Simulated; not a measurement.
**What DFT gives for CaBe$_{2}$Sn$_{2}$**

```
CELL_PARAMETERS angstrom
4.19510 0.08865 -0.01483
0.08865 4.26807 0.05694
-0.03659 0.14051 10.35385
ATOMIC_POSITIONS crystal
Sn 0.23980 0.23360 0.37174
Sn 0.75468 0.73366 0.63553
Ca 0.24338 0.24247 0.75174
Ca 0.73808 0.77233 0.25587
Be 0.24043 0.27620 0.10530
Be 0.73291 0.73706 0.90077
Sn 0.75280 0.24931 0.99773
Sn 0.22679 0.72116 0.99558
Be 0.71728 0.23012 0.48734
Be 0.25634 0.74312 0.50614
```

Method: BLYP, no spin polarisation; PAW, plane waves to 420 eV, 4×4×2 (shifted by 0.5, 0, 0 steps) mesh, fermi-dirac occupations (width 0.1 eV), atoms fixed.

At the Fermi level: It is a metal, with about 1.9 states/eV a cell as the mean within 0.25 eV of the Fermi level.
Forces: The largest is on Be5: 3.56 eV/Å, components (0.44, -1.77, 3.06). It makes 150° with the line to a nearest neighbour, Sn8 at 2.19 Å, pointing away from it.
Charges: Bader charges in e: Ca +1.28, Be +1.00 to +1.07, Sn -2.10 to -1.34. In the mean Ca gives up most and Sn takes most.
Formation energy: 0.21 eV an atom against the elements' usual phases (free molecules for gases, crystals otherwise, with no correction for O₂ or N₂), so at this geometry it isn't bound against them. Relaxing would lower it.
Stress: The pressure is 12.4 GPa (compression positive), so with the atoms held at these fractions the cell would first expand; the forces are large, so a full relaxation may end otherwise. The principal stresses 5.8, 13.6, 17.7 GPa differ, so its shape would change too.

Origin: a cell with some sites substituted, so it need not be a known compound. Caveats: the k mesh is coarse if the cell is a metal; atoms or cell far from equilibrium; forces of this functional can be a tenth off on these datasets.

The run behind this (10 atoms in its input) took 84 s (wall time) on 2 threads (processor not recorded). The program was a development build.
